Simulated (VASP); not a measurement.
# GaAs: transport in the constant relaxation-time approximation

GaAs, F-43m (no. 216), 2 atoms in the cell. PBEsol, Boltzmann transport, constant relaxation time; PAW potentials As, Ga_d (PBE set).

Dense mesh (KPOINTS_ELPH): 35 × 35 × 35.

## Input

INCAR:
```
ALGO = Normal
EDIFF = 1E-8
EFERMI = MIDGAP
ELPH_FERMI_NEDOS = 5001
ELPH_ISMEAR = -24
ELPH_MODE = TRANSPORT
ELPH_NBANDS = 25
ELPH_SCATTERING_APPROX = CRTA
ELPH_SELFEN_CARRIER_DEN = -1e21 -1e20 -1e19 1e19 1e20 1e21
ELPH_SELFEN_TEMPS = 300 500 700 900
ENCUT = 460
GGA = PS
ISMEAR = 0
KPAR = 4
LASPH = True
LCHARG = False
LREAL = False
LWAVE = False
NELM = 100
PREC = Accurate
SIGMA = 0.01
TRANSPORT_NEDOS = 5001
TRANSPORT_RELAXATION_TIME = 1E-14
```

KPOINTS:
```
Automatic mesh
0
Gamma
  11 11 11
  0 0 0
```

KPOINTS_ELPH:
```
Automatic mesh
0
Gamma
  35 35 35
  0 0 0
```

POSCAR:
```
GaAs
1.0
    0.0000000000      2.8268500000      2.8268500000
    2.8268500000      0.0000000000      2.8268500000
    2.8268500000      2.8268500000      0.0000000000
As Ga
1 1
Direct
    0.7500000000      0.7500000000      0.7500000000
    0.0000000000      0.0000000000      0.0000000000
```

Commands:
```
cat potpaw_PBE.64/As/POTCAR potpaw_PBE.64/Ga_d/POTCAR > POTCAR
mpirun -np 4 vasp_std > vasp.out
```

## Result

- Electron mobility at 300 K (cm^2/(V s)): 262
- Hole mobility at 300 K (cm^2/(V s)): 55
- Electrons less holes for that mobility (10^18 cm^-3): 10.00
- Holes less electrons for that mobility (10^18 cm^-3): 10.00
- Seebeck coefficient under electron doping at 300 K (uV/K): -35
- Seebeck coefficient under hole doping at 300 K (uV/K): 314

Transport by carrier density, chemical potential or approximation:

| approximation | T (K) | electrons less holes (cm^-3) | conductivity (S/m) | mobility (cm^2/(V s)) | Seebeck (uV/K) |
|---|---|---|---|---|---|
| CRTA | 300 | -1.00e+21 | 6.83e+05 | 42.6 | 37.2 |
| CRTA | 300 | -1.00e+20 | 8.4e+04 | 52.4 | 135.6 |
| CRTA | 300 | -1.00e+19 | 8.8e+03 | 54.9 | 314.3 |
| CRTA | 300 | 1.00e+19 | 4.2e+04 | 262 | -34.7 |
| CRTA | 300 | 1.00e+20 | 2.41e+05 | 150 | -67.6 |
| CRTA | 300 | 1.00e+21 | 1.40e+06 | 87.1 | -29.7 |

Limits: Conductivity, mobility and heat conductivity scale with the typed relaxation time, here the same at all temperatures, so the change of scattering with temperature is missing; mobilities and Seebeck coefficients hold at a net 1e+19 electrons or 1e+19 holes per cm3, the lowest densities typed.

VASP 6.6.1 took 136 s on 4 cores (AMD EPYC 9R45 (Zen 5)), a shared host.
